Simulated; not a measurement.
This input for FeF₃ in the ReO3-type structure was spoiled on purpose:

```yaml
crystal:
  lattice:
    - [3.889923888408, -2.500008594505e-11, 3.889923888458]
    - [-2.500008594505e-11, 3.889923888408, 3.889923888458]
    - [-4.999982811092e-11, -4.999982811092e-11, 7.779847776867]
  atoms:
    - { symbol: Xx, position: [0.0, 0.0, 0.0], spin: 5.0 }
    - { symbol: F, position: [0.5, 0.0, 0.75] }
    - { symbol: F, position: [0.0, 0.0, 0.25] }
    - { symbol: F, position: [0.0, 0.5, 0.75] }
    - { symbol: Fe, position: [0.0, 0.0, 0.5], spin: -5.0 }
    - { symbol: F, position: [0.5, 0.0, 0.25] }
    - { symbol: F, position: [0.0, 0.0, 0.75] }
    - { symbol: F, position: [0.0, 0.5, 0.25] }
basis:
  ecutwfc: 420
  ecutrho_ratio: 4
kpoints:
  mp_grid: { grid: [8, 8, 4] }
hamiltonian:
  xc: pbe
scf:
  occupations: { method: gaussian, width: 0.05 }
  max_iter: 50
output:
  forces: true
  stress: true
magnetization:
  spin_polarized: true
```

Launched as:
```sh
dft run input.yaml --threads 2 --pin off --max-ram 2662MiB --backend cpu --events-out ev --progress --plain --runs-dir out
```

Question: What is wrong with it?

Answer: An unknown element. Against the sound input: crystal.atoms[0].symbol: "Fe" → "Xx" (the cap on iterations is only a precaution).

What the program printed:

```
Error: YAML parse error: error: line 7 column 17: `Xx` is not an element symbol (H … Og, case-exact)
```

The input was refused before any iteration. Cost: 0.02 s on 2 threads of Arm Neoverse V2, on a shared host, peak memory 0.02 GiB. The run before the change (PBE, 420 eV, 8×8×4 mesh) gave:

```tsv
run	P (GPa)	gap on the mesh (eV)	cell moment (μB)	largest force component (eV/Å)
sound	0.0	1.87	0.00	0.000
```

The two runs also differ in their start: the sound one had the moments 4.20, 0.00, 0.00, 0.00, -4.20, 0.00, 0.00, 0.00 μB typed, and went on from the state of an earlier run.

The start was a prototype's sites filled with these elements. The Crystallography Open Database lists the compound in space groups R-3c, Fd-3m, so this is a trial structure. The ideal cubic cell shuts out tilts of the octahedra, which such structures often take.

Of that run: Semilocal functionals underestimate band gaps, commonly by a third or more. The run wasn't fully tested for a lower electronic state.
